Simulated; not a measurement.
A single-point run of the program (plane waves, PAW) on Zn2SeS as one 4-atom ordering (P3m1) on the wurtzite lattice, with the lines that name the functional removed. The cell was relaxed beforehand with r2SCAN.

```yaml
crystal:
  lattice:
    - [3.90302, 0.00000, 0.00000]
    - [-1.95151, 3.38011, 0.00000]
    - [0.00000, 0.00000, 6.41090]
  atoms:
    - { symbol: S, position: [0.66667, 0.33333, 0.00093] }
    - { symbol: Se, position: [0.33333, 0.66667, 0.49783] }
    - { symbol: Zn, position: [0.66667, 0.33333, 0.63684] }
    - { symbol: Zn, position: [0.33333, 0.66667, 0.11440] }
```

```
Crystal: 4 atoms, lattice volume = 84.577 Å³
Basis set: ecut = 420 eV, 1677 PW (Γ)
Bands: 28, of which v1, the nominal top of the filled ones, is band 23 counted from 1 (22 counted from 0)
Symmetry: 6 space group operations
Space group: P3m1 (ITA 156)
k-points: 24 of 144 (time reversal used)
[warm-up without exact exchange]
SCF 1 stopped early in 3 iterations: F = -13012.185492 eV  dr2 = 1.20e-5
[exact exchange on]
SCF 2 stopped early in 6 iterations: F = -13014.519601 eV  dr2 = 8.71e-6
hybrid outer 1: dexx = +2.365e-2 eV, tail = 1.32e-4 eV
SCF 3 converged in 7 iterations: F = -13014.518667 eV  dr2 = 5.94e-10
hybrid outer 2: dexx = +2.320e-6 eV, tail = 5.48e-8 eV, Δε = 5.56e-3 eV, ΔF = 1.65e-3 eV/Å
hybrid SCF converged: 2 outer / 13 inner (+3 warm-up)
Free energy (F): -13014.518666 eV
Fermi energy:    5.905240 eV
--- Per-component energies (eV) ---
  E_band       = -480.924382
  E_kinetic    = 487.010490
  E_local      = -6686.989605
  E_nonlocal   = 669.587631
  E_hartree    = 3024.763441
  E_xc         = -379.087492
  E_vxc        = -231.952975
  E_exx        = -163.404492
  E_paw        = -6108.915509
  E_vpaw       = -441.296385
  E_ewald      = -3857.598843
  E_core_change = 0.117005
--- Forces (eV/Å), atoms counted from 1 ---
  atom   1  S       0.00000      0.00000      0.01945
  atom   2  Se      0.00000      0.00000    -0.00901
  atom   3  Zn      0.00000      0.00000    -0.00856
  atom   4  Zn      0.00000      0.00000    -0.00196
--- Stress (GPa, compression-positive) ---
        1.357594       0.000000       0.000000
        0.000000       1.357594       0.000000
        0.000000       0.000000       1.298659
  P = ⅓ Tr σ = 1.3379 GPa (13.379 kbar)
--- Band table (eV; the first three rows and the last of 24) ---
  k-point 0: bands = […, 0.0727, 4.5791, 4.5791, 5.5884, 5.9052, 5.9052, 8.5665, 9.6785, 12.9050, 12.9050, …]
  k-point 1: bands = […, 0.8432, 4.3995, 4.6599, 4.6599, 5.7999, 5.7999, 9.3989, 9.9656, 12.8772, 12.9991, …]
  k-point 2: bands = […, 2.3462, 2.6430, 4.7581, 4.7581, 5.6773, 5.6773, 9.8284, 10.3695, 13.1996, 13.2502, …]
  k-point 23: bands = […, 0.4766, 0.7019, 2.2150, 2.6868, 4.0789, 4.4959, 10.9524, 11.0498, 12.7015, 13.1131, …]
```

bands.tsv, columns around the gap (it counts bands from 0):
```tsv
# k_distance	band_18	band_19	band_20	band_21	band_22	band_23	band_24	band_25	band_26
# fermi_ev = 5.905240
# [0, 0, 0] at k_distance = 0.000000
# [0.5, 0, 0] at k_distance = 0.929435
# [0.3333333333, 0.3333333333, 0] at k_distance = 1.466044
# [0, 0, 0.5] at k_distance = 2.645847
# [0.5, 0, 0.5] at k_distance = 3.575282
# [0.3333333333, 0.3333333333, 0.5] at k_distance = 4.111891
# levels_relative_to = fermi_ev
0.000	-1.326	-1.326	-0.317	0.000	0.000	2.661	3.773	7.000	7.000
0.929	-4.664	-3.679	-2.635	-1.994	-1.030	4.193	4.931	5.745	7.612
1.466	-4.706	-4.271	-2.850	-2.522	-2.434	4.796	6.578	7.074	8.568
2.646	-3.262	-1.147	-1.147	-0.228	-0.228	3.923	4.464	7.294	7.345
3.575	-5.408	-2.278	-2.152	-1.731	-1.513	4.051	4.133	5.731	5.967
4.112	-5.203	-3.690	-3.218	-1.826	-1.409	5.047	5.145	6.796	7.208
```
In order the rows are Γ, M, K, A, L, H.

Question: Which functional gave these numbers?
A. HSE06
B. LC-ωPBE
C. DDH-PBE0
D. r2SCAN0

Answer: A. HSE06. The exchange loop and the term E_exx show exact exchange. With HSE06 the gap is 2.66 eV and direct, at Γ. Among hybrids the size of the gap and of E_exx follows the share and range of exact exchange. The stress of a hybrid is loosely converged here. Within one family of functionals the choice rests on the size of the gap and stress, not on a line of the log.

Run as `dft run input.yaml --threads 2 --pin off --max-ram 2211MiB --backend cpu --events-out ev --progress --plain --runs-dir out`. It took 8.6 min on 2 threads of Intel(R) Xeon(R) Processor @ 2.50GHz (Skylake/Cascade Lake), on a shared host, load about 0.9 per core; peak host memory 1.8 GiB.

No spin polarisation. The prototype was imposed, so other structures may be more stable.

The runs are scalar-relativistic, without spin-orbit coupling.

The meshes of the hybrids are coarse, so their gaps aren't converged to the digits shown.
